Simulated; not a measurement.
## Structure relaxation of BaMo2

The calculation used DFT PBE, scalar-relativistic, plane waves, PAW. Cutoff 420 eV, Γ-centred k mesh, Gaussian smearing, no spin polarisation in the final step.

The start puts BaMo2 on the sites of a reported Hg2Rh cell (P4/mmm, No. 123), with Ba in place of Rh, Mo in place of Hg, at a guessed volume.

```
Ba Mo
1.0
     4.64322    0.00000    0.00000
     0.00000    4.64322    0.00000
     0.00000    0.00000    3.05875
Ba Mo
1 2
Direct
  0.00000 0.00000 0.00000
  0.00000 0.50000 0.50000
  0.50000 0.00000 0.50000
```

Cell and atoms relax at zero pressure; the relaxation can't lower the symmetry of the start. After a coarse first stage the cell is made exact in the group found at 0.06 Å.

Energies over the elements count from the elements' standard structures at the same level, with no empirical corrections.

Q: What does it relax into?

A: It keeps P4/mmm (No. 123), but not the shape of the type it started on. Conventional cell: a = 3.600 Å, c = 6.174 Å. Ba has 8 Mo at 3.57 Å and 4 Ba at 3.60 Å; around Mo lie 4 Mo at 2.55 Å.

Space group P4/mmm (No. 123). a = 3.600 Å, b = 3.600 Å, c = 6.174 Å, α = 90.00°, β = 90.00°, γ = 90.00°
```json
{"atom": "Ba", "site": "1a", "symmetry": "4/mmm", "x": "0.0000", "y": "0.0000", "z": "0.0000"}
{"atom": "Mo", "site": "2e", "symmetry": "mmm.", "x": "0.0000", "y": "0.5000", "z": "0.5000"}
```

Q: What are its volume, energy, density and gap?

A: The volume per atom is 26.67 Å³. The density is 6.83 g/cm³. The energy over the elements is 1.01 eV/atom. The gap on the 14×14×8 mesh is 0 eV (a metal).

The final run used a 14×14×8 mesh on its 3-atom cell and 0.10 eV smearing. The k mesh leaves about 4 meV/atom of noise in metals. A structure relaxed within its symmetry needn't be a true minimum.

Cost: 4 runs of about 3.1 core-minutes in all, on Arm Neoverse V1 (shared hosts).